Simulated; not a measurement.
A relaxed cell of Al3BP4 is given with its symmetry left out. The cell was found from a structure generator's guess, not taken from experiment.

Theory: DFT PBE, scalar-relativistic, plane waves, PAW. Cutoff 420 eV, Γ-centred mesh, Gaussian smearing, no spin polarisation.

```yaml
crystal:
  lattice:
    - [3.68888, 0.00000, 0.00000]
    - [0.00000, 3.68888, 0.00000]
    - [0.00000, 0.00000, 10.83972]
  atoms:
    - { symbol: Al, position: [0.00000, 0.00000, 0.00000] }
    - { symbol: Al, position: [0.50000, 0.50000, 0.26621] }
    - { symbol: Al, position: [0.50000, 0.50000, 0.73379] }
    - { symbol: B, position: [0.00000, 0.00000, 0.50000] }
    - { symbol: P, position: [0.50000, 0.00000, 0.13323] }
    - { symbol: P, position: [0.00000, 0.50000, 0.40136] }
    - { symbol: P, position: [0.50000, 0.00000, 0.59864] }
    - { symbol: P, position: [0.00000, 0.50000, 0.86677] }
```

Formation energies are uncorrected and refer to the elements' standard structures at the same level. The references include black phosphorus.

Question: Find its symmetry and describe it.

Answer: P-4m2 (No. 115), with Al and B ordered on zinc blende sites. Conventional cell: a = 3.689 Å, c = 10.840 Å. Al on a site of symmetry -4m2 is surrounded by 4 P at 2.34 Å; Al on a site of symmetry 2mm has 4 P at 2.34–2.36 Å; B is surrounded by 4 P at 2.13 Å; P on its first site is surrounded by 4 Al at 2.34 Å; 1 more site not described.

Question: How far does it lie from the elements in energy?

Answer: −0.398 eV/atom.

Question: Is it a metal?

Answer: No, the gap on the 8×8×4 mesh is 0.97 eV.

The last run used an 8×8×4 mesh (in the run's order of axes) for its 8-atom cell and Gaussian smearing of 0.02 eV. Kohn–Sham gaps at this level usually fall short of measured ones. The reference form of P is held partly by dispersion forces, which this level lacks. A structure relaxed within its symmetry needn't be a true minimum. Another cell of Al3BP4 relaxed alike, in I-42m, lies 70 meV/atom lower, so this cell isn't the stable form at this level.

Wall times with 8 atoms in the input, where recorded: PBE single point, 9.4 s; PBE cell relaxation (3 runs), 46 to 73 s each. They ran on one thread of Intel Xeon at 2.7 GHz. Launch command: `dft run input.yaml --threads 1 --pin off --max-ram 2560MiB --backend cpu --events-out ev --progress --plain --runs-dir out`. The times give a sense of scale, and aren't a controlled comparison. The hosts were shared, and the program was a development build.
